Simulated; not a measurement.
The cell is an ordered 4-atom cell of BiB2Sb on the zincblende lattice (P-4m2); cell and atoms were relaxed with r2SCAN. Sb is surrounded by 4 B at 2.29 Å; B is surrounded by 2 Sb at 2.29 Å and 2 Bi at 2.36 Å; Bi is surrounded by 4 B at 2.36 Å.

Space group P-4m2 (No. 115). a = 3.793 Å, b = 3.793 Å, c = 5.365 Å, α = 90.00°, β = 90.00°, γ = 90.00°
```csv
atom,site,symmetry,x,y,z
Sb,1a,-4m2,0.0000,0.0000,0.0000
B,2g,2mm.,0.0000,0.5000,0.7618
Bi,1c,-4m2,0.5000,0.5000,0.5000
```

4 runs of a plane-wave code on this cell differ in the functional (and in the settings that go with it). Levels are in eV from each run's valence top; v1 is the last filled band, c1 the first empty one.

Run A, mean stress 0.0 GPa (compression positive):
```tsv
point	v4	v3	v2	v1	c1	c2
Γ	-3.83	-0.13	0.00	0.00	0.96	1.18
X	-4.65	-4.57	-2.20	-1.54	2.39	2.75
M	-4.01	-3.77	-3.77	-3.56	0.80	0.92
Z	-2.81	-2.81	-2.19	-2.19	0.91	1.65
R	-2.14	-1.80	-1.70	-1.39	0.81	1.53
A	-4.94	-4.94	-4.63	-4.53	3.97	4.30
```

Run B, mean stress -1.6 GPa (compression positive):
```tsv
point	v4	v3	v2	v1	c1	c2
Γ	-3.99	-0.08	0.00	0.00	1.32	1.62
X	-4.82	-4.76	-2.28	-1.57	2.90	3.27
M	-4.16	-3.90	-3.90	-3.67	1.19	1.28
Z	-2.91	-2.91	-2.25	-2.25	1.34	2.04
R	-2.22	-1.83	-1.72	-1.42	1.29	2.02
A	-5.15	-5.15	-4.82	-4.70	4.57	4.73
```

Run C, mean stress +1.3 GPa (compression positive):
```tsv
point	v4	v3	v2	v1	c1	c2
Γ	-3.60	-0.13	0.00	0.00	0.85	1.02
X	-4.42	-4.35	-2.06	-1.44	2.20	2.52
M	-3.77	-3.55	-3.55	-3.35	0.66	0.80
Z	-2.64	-2.64	-2.05	-2.05	0.81	1.48
R	-2.00	-1.68	-1.59	-1.30	0.69	1.35
A	-4.71	-4.71	-4.39	-4.31	3.62	3.97
```

Run D, mean stress -1.7 GPa (compression positive):
```tsv
point	v4	v3	v2	v1	c1	c2
Γ	-4.05	-0.05	0.00	0.00	1.98	2.29
X	-4.90	-4.84	-2.32	-1.61	3.58	3.95
M	-4.21	-3.95	-3.95	-3.71	1.84	1.93
Z	-2.96	-2.96	-2.29	-2.29	2.00	2.70
R	-2.26	-1.85	-1.74	-1.45	1.94	2.68
A	-5.23	-5.23	-4.91	-4.78	5.29	5.43
```

Question: Match the runs to PBE, r2SCAN, HSE06, PBE0.

Answer: A is r2SCAN, B is HSE06, C is PBE, D is PBE0. In order of the gap: PBE 0.64, r2SCAN 0.75, HSE06 1.14, PBE0 1.80 eV. The stress vanishes for r2SCAN, which relaxed the cell.

All values are calculated for a non-magnetic cell, which may be hypothetical.

Spin-orbit coupling is left out; in compounds of Pb, Bi, Tl or Hg it can lower a gap by up to about 1 eV, split its edges or invert the bands.

The program warns that its thresholds are loose for a hybrid's stress.

The meshes of the hybrids are coarse, so their gaps aren't converged to the digits shown.

Wall-clock times with 4 atoms in the input: PBE band structure, 6.3 s; r2SCAN single point, 9.1 s; PBE relaxation, 15 s; r2SCAN relaxation, 22 s; PBE0 single point, 66 s; HSE06 single point, 68 s. They ran on 2 threads (processor not recorded). Each time covers all that its run computed. The program was a development build.
